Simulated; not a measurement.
Fluorite SnO2 at its r2SCAN geometry, run in a PAW code at 2 levels of theory. The calculation is spin-unpolarised, and the structure need not be a phase that has been made.

The LDA input:
```yaml
crystal:
  lattice:
    - [0.0, 2.5334667554, 2.5334667554]
    - [2.5334667554, 0.0, 2.5334667554]
    - [2.5334667554, 2.5334667554, 0.0]
  atoms:
    - { symbol: Sn, position: [0.0, 0.0, 0.0] }
    - { symbol: O, position: [0.25, 0.25, 0.25] }
    - { symbol: O, position: [0.75, 0.75, 0.75] }
kpoints:
  mp_grid: { grid: [8, 8, 8] }
  band_path:
    path:
      - [0.0, 0.0, 0.0]
      - [0.5, 0.0, 0.5]
      - [0.625, 0.25, 0.625]
      - [0.375, 0.375, 0.75]
      - [0.5, 0.5, 0.5]
      - [0.5, 0.25, 0.75]
      - [0.25, -0.5, -0.25]
    npoints: 1
hamiltonian:
  xc: lda
scf:
  occupations: { method: fixed }
  n_extra_bands: 4
output:
  forces: true
  stress: true
  eigenvalues: true
```

Main results, then, where recorded, the levels near the gap in eV from the Fermi energy (columns number the bands from 0), one row a point of the path (Γ, X, U, K, L, W, W):
```
Crystal: 3 atoms, lattice volume = 32.522 Å³
Symmetry: 48 space group operations
Space group: Fm-3m (ITA 225)
```
```
Basis set: ecut = 420 eV, 609 PW (Γ)
Bands: 17, of which v1, the nominal top of the filled ones, is band 13 counted from 1 (12 counted from 0)
k-points: 29 of 512
Free energy (F): -6989.525149 eV
Fermi energy:    11.380795 eV
--- Stress (GPa, compression-positive) ---
       -3.497547       0.000000       0.000000
        0.000000      -3.497547       0.000000
        0.000000       0.000000      -3.497547
  P = ⅓ Tr σ = -3.4975 GPa (-34.975 kbar)
```
```tsv
band_10	band_11	band_12	band_13	band_14	band_15
-1.424	-1.424	-1.424	0.174	6.872	6.872
-0.201	-0.201	-0.126	3.060	7.115	9.640
-1.514	-0.727	-0.172	4.052	8.605	9.188
-1.514	-0.727	-0.172	4.052	8.605	9.188
-3.480	-2.150	-2.150	4.758	7.818	10.209
-3.207	-0.326	0.000	4.315	8.870	9.611
-3.207	-0.326	0.000	4.315	8.870	9.611
```

With LDA the valence top lies at W and the conduction bottom at Γ, 0.17 eV higher; the smallest vertical gap, at Γ, is 1.60 eV.

**Question.** Another run on the same cell gave
```
Basis set: ecut = 420 eV, 609 PW (Γ)
Bands: 17, of which v1, the nominal top of the filled ones, is band 13 counted from 1 (12 counted from 0)
k-points: 16 of 216
hybrid outer 1: dexx = +7.539e-3 eV, tail = 1.84e-5 eV
hybrid outer 2: dexx = +1.211e-7 eV, tail = 8.66e-9 eV, Δε = 2.26e-3 eV
Free energy (F): -7160.376791 eV
Fermi energy:    10.711673 eV
--- Stress (GPa, compression-positive) ---
        0.526333       0.000000       0.000000
        0.000000       0.526333       0.000000
        0.000000       0.000000       0.526333
  P = ⅓ Tr σ = 0.5263 GPa (5.263 kbar)
```
```tsv
band_10	band_11	band_12	band_13	band_14	band_15
-1.424	-1.424	-1.424	1.767	8.879	8.879
-0.185	-0.185	-0.122	4.967	9.031	11.803
-1.549	-0.747	-0.166	6.009	10.638	11.267
-1.549	-0.747	-0.166	6.009	10.638	11.267
-3.595	-2.253	-2.253	6.705	9.832	12.438
-3.326	-0.330	0.022	6.304	10.873	11.730
-3.326	-0.330	0.022	6.304	10.873	11.730
```
Which level of theory and mesh gave it?

**Answer.** It is DDH-PBE0, judged by the exchange loop and the size of the gap (a near hybrid could fit too), on 6×6×6; the blocks that differ from the first input, but for the band path:
```yaml
crystal:
  host: atoms
kpoints:
  mp_grid: { grid: [6, 6, 6] }
hamiltonian:
  xc:
    exchange: pbe
    correlation: pbe
    exx: { coeff: inverse_dielectric }
```
The DDH-PBE0 gap is indirect, 1.74 eV (W to Γ), below the direct gap of 3.19 eV at Γ. At this geometry DDH-PBE0 finds +0.5 GPa, compression counted positive: its own equilibrium volume is larger. (The program warns that its thresholds are loose for a hybrid's stress.)

Small level splittings and stresses of the hybrids carry the error of their coarser meshes.

Totals of different functionals can't be compared.

No spin-orbit coupling is included; it can move band edges with weight on the heavy atoms by tenths of an eV.

The meshes of the hybrids are coarse, so their gaps aren't converged to the digits shown.

Cost: 6 timed runs behind this (inputs of 3 atoms) took 0.8 to 57 s of wall time each (median 5.8 s), on 2 threads of Arm Neoverse V1. For example: LDA single point, 0.8 s; PBE band structure, 1 s; PBE relaxation, 4.6 s; r2SCAN relaxation, 7 s. Launch command: `dft run input.yaml --threads 2 --pin off --max-ram 2211MiB --backend cpu --events-out ev --progress --plain --runs-dir out`. This isn't a like-for-like benchmark. The machines were shared, and the program was a development build.
